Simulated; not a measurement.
# YC in the zincblende structure

Computed with an electronic-structure code (plane waves, PAW, 420 eV cutoff): PBE, scalar-relativistic, no spin polarisation, 12×12×12 k-mesh, Gaussian smearing of 0.05 eV. The datasets are the program's generated set soft_2.

```cif
data_structure
_symmetry_space_group_name_H-M 'F-43m'
_symmetry_Int_Tables_number 216
_cell_length_a 5.4493
_cell_length_b 5.4493
_cell_length_c 5.4493
_cell_angle_alpha 90.000
_cell_angle_beta 90.000
_cell_angle_gamma 90.000
_cell_volume 161.81
loop_
_atom_site_label
_atom_site_type_symbol
_atom_site_symmetry_multiplicity
_atom_site_Wyckoff_symbol
_atom_site_fract_x
_atom_site_fract_y
_atom_site_fract_z
_atom_site_occupancy
Y1 Y 4 a 0.00000 0.00000 0.00000 1
C1 C 4 d 0.25000 0.25000 0.75000 1
```

This is a trial structure made by placing the elements on a prototype's sites, so it needn't be the stable form.

The cell above was scaled in volume, its shape and atoms being fixed by the lattice's symmetry. Energies are counted from the cell above.

```json
{"V (Å³/atom)": "19.11", "ΔE (meV/atom)": "17.0", "P (GPa)": "5.2"}
{"V (Å³/atom)": "19.42", "ΔE (meV/atom)": "8.8", "P (GPa)": "3.6"}
{"V (Å³/atom)": "19.82", "ΔE (meV/atom)": "2.1", "P (GPa)": "1.7"}
{"V (Å³/atom)": "20.23", "ΔE (meV/atom)": "0.0", "P (GPa)": "0.0"}
{"V (Å³/atom)": "20.63", "ΔE (meV/atom)": "2.0", "P (GPa)": "-1.6"}
{"V (Å³/atom)": "21.04", "ΔE (meV/atom)": "7.9", "P (GPa)": "-3.0"}
{"V (Å³/atom)": "21.64", "ΔE (meV/atom)": "23.1", "P (GPa)": "-5.0"}
{"V (Å³/atom)": "22.25", "ΔE (meV/atom)": "45.2", "P (GPa)": "-6.6"}
```

Question: What do the points give for the equilibrium volume, the bulk modulus and its pressure derivative (third-order Birch–Murnaghan)?

Answer: V0 = 20.22 Å³/atom, B0 = 82 GPa, B0′ = 3.5.

B0·V0 = 82.4 GPa × 20.22 Å³ = 10.40 eV/atom sets the scale: near the minimum ΔE ≈ ½ B0 V0 x², with x = V/V0 − 1, and a pressure of 0.8 GPa squeezes the volume by about 1 %. At the ends of the curve: x = −5.5 % predicts 15.7 meV/atom and the run gives 17.0; x = +10.0 % predicts 52.2 meV/atom and the run gives 45.2. Compression costs more and expansion less than the parabola says, since the crystal stiffens as it shrinks; B0′ measures that.

The cell is a metal with an odd number of electrons, and spin polarisation wasn't tried.

Run times: 8 of the runs behind this (PBE single point; inputs of 2 atoms) needed 1.4 to 14 s of wall time each (median 1.5 s), on 2 threads of Arm Neoverse V2. Launch command: `dft run input.yaml --threads 2 --pin off --max-ram 2662MiB --backend cpu --events-out ev --progress --plain --runs-dir out`. The hosts were shared, so the times are rough. The program was a development build.
